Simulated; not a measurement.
Is this Mg₅ZnO₆ stable against decomposition?

These are results of DFT PBE, scalar-relativistic, plane waves, PAW, not measurements. Settings: cutoff 420 eV, Γ-centred meshes spaced at most about 0.3 Å⁻¹ (2π included), Gaussian smearing. No spin polarisation.

The zero of energy is the elements' standard structures at the same level (O₂ as a molecule); no fitted shifts are applied.

Temperature and zero-point effects are left out.

The competitors are the elements and 18 reference phases of this chemical system (from databases or known types, among them Mg15Zn, Mg2Zn, Mg2Zn11, Mg2ZnO3, Mg3Zn, Mg3ZnO4, Mg5Zn, MgO), relaxed at the same level; some compounds that the Crystallography Open Database lists (Mg21Zn25, Mg4Zn7) aren't among them, so the margin is a lower bound.

The candidate was reached from: Mg and Zn ordered on rock salt sites.

```
Mg Zn O
1.0
     3.01862    0.00000    0.00000
     0.00000    3.01862    0.00000
     0.00000    0.00000   12.79928
Mg Zn O
5 1 6
Direct
  0.00000 0.00000 0.66558
  0.50000 0.50000 0.50000
  0.00000 0.00000 0.33442
  0.50000 0.50000 0.16681
  0.50000 0.50000 0.83319
  0.00000 0.00000 0.00000
  0.00000 0.00000 0.50000
  0.50000 0.50000 0.33402
  0.00000 0.00000 0.16910
  0.50000 0.50000 0.00000
  0.00000 0.00000 0.83090
  0.50000 0.50000 0.66598
```

The lowest competing mixture at this composition:

```tsv
phase	space group	source	share of atoms	ΔE_f (eV/atom)
MgO	Fm-3m (No. 225)	Materials Project	0.8333	-2.685
ZnO	P6_3mc (No. 186)	COD	0.1667	-1.424
```

Question: What are the hull's energy here, the candidate's formation energy and its margin?

Answer: The hull lies at -2.475 eV/atom, the weighted sum of the last column. The candidate has -2.451 eV/atom, which is at least 24 meV/atom above it. The candidate matches no cell in the subsets of the Crystallography Open Database and the Materials Project at hand. Checks: no imaginary mode on a 2×2×1 q mesh.
